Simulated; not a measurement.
# LaHg2 (AlB2-type structure)

The computed numbers are results of PBE, scalar-relativistic (no spin polarisation) in a plane-wave PAW code at 420 eV, Γ-centred 10×10×8 mesh, 0.05 eV Gaussian smearing; PAW files: the program's generated set soft_2.

```
La Hg
1.0
     5.09486    0.00000    0.00000
    -2.54743    4.41228    0.00000
     0.00000    0.00000    3.59204
La Hg
1 2
Cartesian
  0.0000 0.0000 0.0000
  0.0000 2.9415 1.7960
  2.5474 1.4708 1.7960
```

The start was a prototype's sites filled with these elements; the Crystallography Open Database holds the compound in this structure.

The run above is the reference. The same cell was run again with other input settings; several of them aren't fit for production, so the rows show the settings' effect and aren't properties of the material.

```tsv
keys changed	outcome	ΔE (meV/atom)	P (GPa)	gap on the mesh (eV)	cell moment (μB)	largest force component (eV/Å)	SCF iterations	rough core-seconds	new warnings
none (reference)	converged	0.0	0.0	metal	–	0.000	–	–	–
hamiltonian.hubbard: {"sites": [{"species": "La", "l": "f", "u_eff": 8.0}], "double_counting": "fll"}; basis.ecutrho_ratio: 4 → 12	converged	–	1.3	metal	–	0.000	9	25	filled band counts differ across k points
hamiltonian.pseudopotentials: {"kind": "nc", "accuracy": "standard"}	converged	–	-0.6	metal	–	0.000	9	16	cutoff below recommended
hamiltonian.dispersion: "d3bj"; basis.ecutwfc: 420 → "350 eV"	converged	–	-2.7	metal	–	0.000	7	11	cutoff below recommended
scf.initial_density.chi_scale: 0.1; accuracy: "high"	converged	0.0	0.0	metal	–	0.000	12	30	–
scf.initial_density.chi_scale: 0.3	converged	0.0	0.0	metal	–	0.000	13	40	–
```

These changes also left energy (to 0.1 meV/atom), pressure, gap, moment and forces as in the reference: scf.occupations.method: "gaussian" → "cold"; scf.occupations.width: 0.05 → 0.001.

ΔE is the energy with the smearing extrapolated to zero. It is left out where the change alters the Hamiltonian or the spin treatment. The varied runs start from atomic densities (corrected by the program's trained start where that serves), with the default search for lower states unless a row changes it.

**Question.** What happens with these changes: kpoints.mp_grid.grid: [10, 10, 8] → [7, 7, 5]; basis.ecutwfc: 420 → "300 eV"?

**Answer.** outcome converged, ΔE (meV/atom) 91.3, P (GPa) 0.1, gap on the mesh (eV) metal, largest force component (eV/Å) 0.000, SCF iterations 6, rough core-seconds 3, new warnings cutoff below recommended.

**Question.** What happens with these changes: scf.occupations.width: 0.05 → 0.2?

**Answer.** outcome converged, ΔE (meV/atom) 0.1, P (GPa) 0.1, gap on the mesh (eV) metal, largest force component (eV/Å) 0.000, SCF iterations 7, rough core-seconds 14.

Changing scf.initial_density.chi_scale only steers the path to self-consistency, so the energy stays within 0.5 meV/atom.

Other pseudopotential files need their own cutoff; where it is too low, pressure and moments show the cutoff and not the files.

The pair part of a dispersion correction pulls inward (a three-body part mostly pushes out), and in metals and ionic crystals with large ions it often overbinds.

1 further run (cut off, refused for memory, with changed atoms or starts, or in doubt) is left out.

Of the reference: For elements this heavy, spin–orbit coupling would shift levels and gaps; it isn't included here. The relaxed cell is 4 % larger in volume than the cell of this structure in the Crystallography Open Database (25.83 Å³/atom, 1951).

Hardware for the timed runs behind this: 2 threads of Arm Neoverse N1. The hosts were shared, and the program was a development build.
